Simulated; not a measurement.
All numbers below come from an electronic-structure code, DFT PBE, scalar-relativistic, plane waves, PAW. All cells share a 420 eV cutoff and Γ-centred k meshes spaced at most about 0.3 Å⁻¹ (about 0.25 or finer for metals, 2π included). No spin polarisation.

These are static total energies at zero pressure.

**Question.** Which of these relaxed structures of Zn3SnO3 is the lowest in energy?
A.

Space group P3m1 (No. 156). a = 3.340 Å, b = 3.340 Å, c = 10.826 Å, α = 90.00°, β = 90.00°, γ = 120.00°
```tsv
atom	site	symmetry	x	y	z
Zn	1c	3m.	0.6667	0.3333	0.4856
Zn	1b	3m.	0.3333	0.6667	0.2446
Zn	1a	3m.	0.0000	0.0000	0.0032
Sn	1b	3m.	0.3333	0.6667	0.7835
O	1c	3m.	0.6667	0.3333	0.6715
O	1b	3m.	0.3333	0.6667	0.4302
O	1a	3m.	0.0000	0.0000	0.1885
```

B.

Space group R3m:H (No. 160). a = 3.276 Å, b = 3.276 Å, c = 33.207 Å, α = 90.00°, β = 90.00°, γ = 120.00°
```json
{"atom": "Zn", "site": "3a", "symmetry": "3m", "x": "0.3333", "y": "0.6667", "z": "0.3329"}
{"atom": "Zn", "site": "3a", "symmetry": "3m", "x": "0.0000", "y": "0.0000", "z": "0.2530"}
{"atom": "Zn", "site": "3a", "symmetry": "3m", "x": "0.3333", "y": "0.6667", "z": "0.1724"}
{"atom": "Sn", "site": "3a", "symmetry": "3m", "x": "0.3333", "y": "0.6667", "z": "0.0871"}
{"atom": "O", "site": "3a", "symmetry": "3m", "x": "0.3333", "y": "0.6667", "z": "0.0194"}
{"atom": "O", "site": "3a", "symmetry": "3m", "x": "0.3333", "y": "0.6667", "z": "0.2727"}
{"atom": "O", "site": "3a", "symmetry": "3m", "x": "0.0000", "y": "0.0000", "z": "0.1924"}
```

**Answer.** B. The other, A, lies 95 meV/atom higher. Counting O atoms around Sn and Zn (those within 1.25 times the shortest such distance or 1.15 times the sum of covalent radii, 1.27 where that leaves under three; a slash parts the counts of unlike sites): B has Zn 3/4, Sn 1; A has Zn 1/4, Sn 3. Origin: A, invented; B, invented, then shaken at random and relaxed again.

Cells relaxed within their symmetry can be saddle points. Some types were kept out of the candidates beforehand, so the set may lack a known form.
